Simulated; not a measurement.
**ZrH2 (fluorite): a single-point run**

Wanted: a converged single-point run for ZrH2 (fluorite), and a check of what comes out. The structure is shown as the input types it.

Computed with an electronic-structure code (DFT PBE, scalar-relativistic, plane waves, PAW, unless a step's input says otherwise).

## 1. The system as given

Symmetry: Fm-3m, No. 225, cubic system. Conventional cell: a = 4.809 Å, b = 4.809 Å, c = 4.809 Å, α = 90.00°, β = 90.00°, γ = 90.00°. Around Zr (site symmetry m-3m) lie 8 H at 2.08 Å. H (site symmetry -43m) is surrounded by 4 Zr at 2.08 Å.

Coordinates:

```xyz
3
Lattice="0.0000 2.4043 2.4043 2.4043 0.0000 2.4043 2.4043 2.4043 0.0000" Properties=species:S:1:pos:R:3 pbc="T T T"
Zr    0.0000    0.0000    0.0000
H     1.2021    1.2021    1.2021
H     3.6064    3.6064    3.6064
```

## 2. Running it

Input file input.yaml:

```yaml
crystal:
  lattice:
    - [0.0, 2.4042559114, 2.4042559114]
    - [2.4042559114, 0.0, 2.4042559114]
    - [2.4042559114, 2.4042559114, 0.0]
  atoms:
    - { symbol: Zr, position: [0.0, 0.0, 0.0] }
    - { symbol: H, position: [0.25, 0.25, 0.25] }
    - { symbol: H, position: [0.75, 0.75, 0.75] }
basis:
  ecutwfc: 420
  ecutrho_ratio: 4
kpoints:
  mp_grid: { grid: [12, 12, 12] }
hamiltonian:
  xc: pbe
scf:
  occupations: { method: gaussian, width: 0.05 }
  max_iter: 60
output:
  force: true
  stress: true
```

On the command line:

```bash
$ dft run input.yaml --threads 2 --pin off --max-ram 2662MiB --backend cpu --events-out ev --progress --plain --runs-dir out
```

What happens when this is run?

Nothing was computed: the input was turned down at the start. Its message: «line 21 column 3: unknown field `force`, expected one of write_density, write_potential, write_potential_components, volumetric_format, ...»

In the input, output.force is true. The parser met a name that isn't among its keywords: a slip in spelling.

The cure: spell the key as the program lists it.
